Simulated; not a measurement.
The elements of this relaxed trial crystal are hidden behind letters.

```
lattice vectors (Å)
   4.1304    0.0000    0.0000
  -2.0652    3.5770    0.0000
   0.0000    0.0000    6.9582
fractional positions
X 0.3333 0.6667 0.2007
X 0.3333 0.6667 0.7993
Z 0.0000 0.0000 0.3406
Z 0.0000 0.0000 0.6594
```

The calculation used an electronic-structure code, DFT PBE+D3(BJ), scalar-relativistic, plane waves, PAW. Plane waves to 420 eV, a 12×12×6 mesh through Γ for the 4-atom cell and 0.02 eV Gaussian smearing; no spin polarisation.

```
Space group                                : P-6m2 (No. 187)
Conventional cell                          : a = 4.130 Å, c = 6.958 Å
Volume per atom                            : 25.70 Å³
Density                                    : 4.71 g/cm³
Formation energy                           : −0.086 eV/atom
Gap on the 12×12×6 mesh of the 4-atom cell : 0.50 eV
```

Energies are uncorrected and count from the elements' standard states at the same level.

Question: X is a p-block element of period 5 and Z is a p-block element of period 3. Which elements are they?

Answer: X = In, Z = P, so the formula is InP. Density times volume gives a mean mass of 4.71 × 25.70/1.6605 = 72.9 u per atom, and this set has 72.9 u. Around In lie 3 P at 2.58 Å and 1 In at 2.79 Å; P is surrounded by 1 P at 2.22 Å and 3 In at 2.58 Å. Other sets within the hints have nearly the same mass, so mass alone doesn't settle it; this one was computed.

Kohn–Sham gaps at this level usually fall short of measured ones. A later test with randomly moved atoms came back to the same energy, though modes that don't fit the test's cell weren't probed.

Wall time of the runs with 4 atoms in the input, where recorded: PBE+D3(BJ) single point, 3.5 s; PBE+D3(BJ) cell relaxation (3 runs), 21 to 67 s each. They ran on one thread of Arm Neoverse V1. Launch command: `dft run input.yaml --threads 1 --pin off --max-ram 2560MiB --backend cpu --events-out ev --progress --plain --runs-dir out`. Each time covers all that its run computed. The hosts were shared, and the program was a development build.
